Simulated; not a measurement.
GeSe (rocksalt), relaxed with r2SCAN. It is cubic, Fm-3m (No. 225); conventional cell a = 5.622 Å, 22.21 Å³ an atom. Ge has 6 Se at 2.81 Å; Se has 6 Ge at 2.81 Å.

```cif
data_structure
_symmetry_space_group_name_H-M 'Fm-3m'
_symmetry_Int_Tables_number 225
_cell_length_a 5.6218
_cell_length_b 5.6218
_cell_length_c 5.6218
_cell_angle_alpha 90.000
_cell_angle_beta 90.000
_cell_angle_gamma 90.000
_cell_volume 177.67
loop_
_atom_site_label
_atom_site_type_symbol
_atom_site_symmetry_multiplicity
_atom_site_Wyckoff_symbol
_atom_site_fract_x
_atom_site_fract_y
_atom_site_fract_z
_atom_site_occupancy
Ge1 Ge 4 a 0.00000 0.00000 0.00000 1
Se1 Se 4 b 0.50000 0.00000 0.00000 1
```

3 runs of a PAW code on this cell differ in the functional (and in the settings that go with it). Levels are in eV from each run's valence top; v1 is the last filled band, c1 the first empty one.

Run A, mean stress -3.6 GPa (compression positive):
```
point     v2     v1    c1    c2
    Γ  -2.23  -2.23  4.06  4.06
    X  -4.09  -4.09  2.85  5.59
    U  -3.54  -3.02  3.53  3.60
    L  -1.98   0.00  0.15  0.66
```

Run B, mean stress +0.2 GPa (compression positive):
```
point     v2     v1    c1    c2
    Γ  -3.01  -3.01  5.22  5.22
    X  -5.09  -5.09  3.56  6.94
    U  -4.45  -3.70  4.50  4.59
    L  -2.72   0.00  0.69  1.27
```

Run C, mean stress 0.0 GPa (compression positive):
```
point     v2     v1    c1    c2
    Γ  -2.81  -2.81  4.02  4.02
    X  -4.70  -4.70  2.93  5.67
    U  -4.13  -3.43  3.40  3.63
    L  -2.53   0.00  0.00  0.40
```

**Question.** Match the runs to LDA, r2SCAN, PBE0.

**Answer.** A is LDA, B is PBE0, C is r2SCAN. In order of the gap: r2SCAN 0, LDA 0.15, PBE0 0.69 eV.

Note: simulated data, non-magnetic, for a generated structure that need not be the stable one.

The runs are scalar-relativistic, without spin-orbit coupling.

The stress of a hybrid is loosely converged in these runs.

The meshes of the hybrids are coarse, so their gaps aren't converged to the digits shown.

Wall time of the runs with 2 atoms in the input: LDA single point, 1.1 s; PBE band structure, 1.3 s; r2SCAN single point, 2.3 s; PBE relaxation, 5.2 s; r2SCAN relaxation, 6.6 s; PBE0 single point, 80 s. They ran on 2 threads (processor not recorded). Each time covers all that its run computed. The program was a development build.
